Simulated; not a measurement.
**MoH: zone-centre modes**

Theory: DFT PBE, scalar-relativistic, plane waves, PAW. Plane waves to 420 eV; Γ-centred k mesh 18×18×10; Fermi-Dirac smearing of 0.15 eV. No spin polarisation. Phonons by linear response, acoustic sum rule imposed.

Equilibrium structure at this level:
```
H Mo
1.0
     2.92734    0.00000    0.00000
    -1.46367    2.53515    0.00000
     0.00000    0.00000    4.75875
H Mo
2 2
Direct
  0.00000 0.00000 0.50000
  0.00000 0.00000 0.00000
  0.66667 0.33333 0.75000
  0.33333 0.66667 0.25000
```

The cell was found from a structure generator's guess, not taken from experiment. In a metal, frequencies depend on the k mesh and the smearing, soft modes most.

**Question.** Is this structure stable against zone-centre distortions?

**Answer.** Yes, at Γ: no optical mode is imaginary. Strains and other wave vectors aren't tested by this run.

**Question.** List the optical modes at Γ (i marks imaginary ones).

**Answer.**
```json
{"frequency (cm⁻¹)": "169", "degeneracy": "2"}
{"frequency (cm⁻¹)": "197", "degeneracy": "1"}
{"frequency (cm⁻¹)": "724", "degeneracy": "1"}
{"frequency (cm⁻¹)": "777", "degeneracy": "2"}
{"frequency (cm⁻¹)": "875", "degeneracy": "2"}
{"frequency (cm⁻¹)": "1050", "degeneracy": "1"}
```

Run time: the PBE phonon run behind this took 6.8 min on one thread of Intel Xeon at 2.5 GHz (Skylake/Cascade Lake), with a peak memory of 1.8 GiB. The command was `dft run input.yaml --threads 1 --pin off --max-ram 2560MiB --backend cpu --events-out ev --progress --plain --runs-dir out`. The host was shared with other jobs. The program was a development build.
